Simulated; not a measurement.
Input

```yaml
crystal:
  lattice:
    - [0.0, 2.6752136115, 2.6752136115]
    - [2.6752136115, 0.0, 2.6752136115]
    - [2.6752136115, 2.6752136115, 0.0]
  atoms:
    - { symbol: Cu, position: [0.125, 0.125, 0.125] }
    - { symbol: Cu, position: [0.875, 0.875, 0.875] }
hamiltonian:
  xc: pbe
  pseudopotentials:
    kind: paw_fr
    paw:
      Cu: "pseudopotentials/Cu.paw"
basis:
  ecutwfc: 420
  fft_grid_basis: typed
kpoints:
  mp_grid: { grid: [10, 10, 10], shift: [0, 0, 0] }
magnetization:
  noncollinear: true
  spin_orbit: true
scf:
  occupations: { method: fermi_dirac, width: 0.1 }
```

Terminal output

```
Engine: dft, x86_64-unknown-linux-gnu
Pseudopotentials: kind: paw_fr
Pseudopotential: Cu, paw_fr, valence charge 19, recommended cutoff 420 eV (normal) 
Functional definition: PBE
  parameter kappa = 0.804
  parameter beta = 0.06672455060314922
  exchange = pbe_x(kappa = kappa, mu = beta*pi^2/3)
  correlation = pbe_c(beta = beta)
non-collinear run that drives no moment, with spin-orbit: no starting moment large enough to seed its density (crystal.atoms[].spin), no starting occupations that ask for one, no magnetisation constraint and no magnetic field, so the semilocal B_xc is pinned to zero
Crystal: 2 atoms, lattice volume = 38.292 Å³
Basis set: ecut = 420 eV, 725 PW (Γ)
Bands: 46, of which v1, the nominal top of the filled ones, is band 38 counted from 1 (37 counted from 0)
Symmetry: 48 space group operations + 48 with time reversal
Magnetic group: BNS 227.129 (UNI 1631), of the structure as read, at distance tolerance 3.4e-5 Å
k-points: 47 of 1000
Projection manifold: j_resolved (fully-relativistic pseudo-atomic orbitals)
Non-local potential: Cu, projectors of the file, l = 0: 3, l = 1: 4, l = 2: 6, l = 3: 2
PAW form: soft (Blöchl's): semilocal exchange-correlation on the pseudo side does not see the compensation charge
PAW one-centre angular grid: Cu, 590 points (default); XC on 64 Gauss nodes
Initial density: superposition of atomic densities (chi_scale 0.1, normalization cell)
Initial wavefunctions: pseudopotential atomic-orbital guess
Functional: x = pbe(κ = 0.804, μ = 0.2195149727645171), c = pbe(β = 0.06672455060314922)
SCF iter   1: F=—  HF=-13250.210689 eV  |F-HF|=—  |Δ(HF+E_count)|=         —  Δρ=1.82e-1  dr2=8.03e0  dr2_m=0.00e0 (ungated)  ethr=3.10e-3  |M|=0.00e0 ∫|m|=0.00e0 μB  |m|>n=0.0e0 m-floor=0.0e0 τ_xc=0.0e0  β_m=0.30  ⟨swp⟩=9.4  Hψ=5555  notcnv=0  defer=2
SCF iter   2: F=—  HF=-13249.266029 eV  |F-HF|=—  |Δ(HF+E_count)|=   9.45e-1  Δρ=1.99e-2  dr2=1.03e-1  dr2_m=0.00e0 (ungated)  ethr=3.10e-3  |M|=0.00e0 ∫|m|=0.00e0 μB  |m|>n=0.0e0 m-floor=0.0e0 τ_xc=0.0e0  β_m=0.30  ⟨swp⟩=3.0  Hψ=2244  notcnv=0  defer=68
SCF iter   3: F=—  HF=-13249.094464 eV  |F-HF|=—  |Δ(HF+E_count)|=   1.72e-1  Δρ=2.14e-2  dr2=1.58e-1  dr2_m=0.00e0 (ungated)  ethr=2.70e-4  |M|=0.00e0 ∫|m|=0.00e0 μB  |m|>n=0.0e0 m-floor=0.0e0 τ_xc=0.0e0  β_m=0.48  ⟨swp⟩=2.8  Hψ=2189  notcnv=0  defer=78
SCF iter   4: F=—  HF=-13249.010199 eV  |F-HF|=—  |Δ(HF+E_count)|=   8.43e-2  Δρ=5.52e-3  dr2=4.19e-3  dr2_m=0.00e0 (ungated)  ethr=2.70e-4  |M|=0.00e0 ∫|m|=0.00e0 μB  |m|>n=0.0e0 m-floor=0.0e0 τ_xc=0.0e0  β_m=0.71  ⟨swp⟩=2.0  Hψ=1708  notcnv=0  defer=78
SCF iter   5: F=—  HF=-13249.016507 eV  |F-HF|=—  |Δ(HF+E_count)|=   6.31e-3  Δρ=4.30e-3  dr2=4.52e-3  dr2_m=0.00e0 (ungated)  ethr=1.10e-5  |M|=0.00e0 ∫|m|=0.00e0 μB  |m|>n=0.0e0 m-floor=0.0e0 τ_xc=0.0e0  β_m=0.67  ⟨swp⟩=2.0  Hψ=1750  notcnv=0  defer=78
SCF iter   6: F=—  HF=-13249.015950 eV  |F-HF|=—  |Δ(HF+E_count)|=   5.57e-4  Δρ=2.41e-4  dr2=2.00e-5  dr2_m=0.00e0 (ungated)  ethr=1.10e-5  |M|=0.00e0 ∫|m|=0.00e0 μB  |m|>n=0.0e0 m-floor=0.0e0 τ_xc=0.0e0  β_m=0.83  ⟨swp⟩=2.2  Hψ=1382  notcnv=0  defer=78
SCF iter   7: F=—  HF=-13249.015945 eV  |F-HF|=—  |Δ(HF+E_count)|=   4.94e-6  Δρ=1.54e-4  dr2=6.11e-6  dr2_m=0.00e0 (ungated)  ethr=5.27e-8  |M|=0.00e0 ∫|m|=0.00e0 μB  |m|>n=0.0e0 m-floor=0.0e0 τ_xc=0.0e0  β_m=0.81  ⟨swp⟩=2.0  Hψ=1558  notcnv=0  defer=78
SCF iter   8: F=—  HF=-13249.015944 eV  |F-HF|=—  |Δ(HF+E_count)|=   9.54e-7  Δρ=4.49e-5  dr2=5.10e-7  dr2_m=0.00e0 (ungated)  ethr=1.61e-8  |M|=0.00e0 ∫|m|=0.00e0 μB  |m|>n=0.0e0 m-floor=0.0e0 τ_xc=0.0e0  β_m=0.90  ⟨swp⟩=2.0  Hψ=1367  notcnv=0  defer=78
SCF iter   9: F=-13249.015944 eV  HF=-13249.015944 eV  |F-HF|=6.69e-9  |Δ(HF+E_count)|=   8.30e-8  Δρ=5.51e-6  dr2=7.85e-9  dr2_m=0.00e0 (ungated)  ethr=2.63e-10  |M|=0.00e0 ∫|m|=0.00e0 μB  |m|>n=0.0e0 m-floor=0.0e0 τ_xc=0.0e0  ⟨swp⟩=2.7  Hψ=2219  notcnv=0
SCF 1 converged in 9 iterations: F = -13249.015944 eV  dr2 = 7.85e-9
SCF converged after 9 iterations
Magnetization: |M| = 0.0000 μB,  M = (+0.0000, +0.0000, +0.0000) μB
Absolute magnetization: 0.0000 μB (∫|m|)
  site 0: m = (+0.0000, +0.0000, +0.0000) μB, |m| = 0.0000 μB  (R = 0.96 Å)
  site 1: m = (+0.0000, +0.0000, +0.0000) μB, |m| = 0.0000 μB  (R = 0.96 Å)
Free energy (F): -13249.015944 eV
Harris-Foulkes:  -13249.015944 eV  (|F-HF|=6.69e-9)
Internal energy: -13248.991096 eV  (E = F + TS)
E sigma→0 (E₀):  -13249.003520 eV
Entropy (-TS):   -0.024847 eV (-12.424 meV/atom)
Fermi energy:    8.456773 eV
--- Per-component energies (eV) ---
  E_band       = -1011.666573
  E_kinetic    = 599.072677
  E_local      = -10529.992668  (includes V_loc(G=0)·N_el)
  E_nonlocal   = 786.475422
  E_hartree    = 4637.896257
  E_xc         = -175.440487
  E_vxc        = -226.065164  (∫ρ·V_xc dr)
  E_paw        = -3333.394287  (= ΣΔE_a)
  E_vpaw       = -916.961986  (= ΣTr[D̂ρ^β])
  E_aug_tail   = 0.000517  (compensation charges beyond the density's cutoff)
  E_ewald      = -5233.608527
  E_smearing   = -0.024847  (= −TS)
  E_closure    = 0.000000  (closes the sum)
  Σ components = -13249.015944   (vs F -13249.015944, Δ=0.00e0)
```

The run behind this (2 atoms in its input) took 12 s (wall time) on one thread (processor not recorded). The program was a development build.
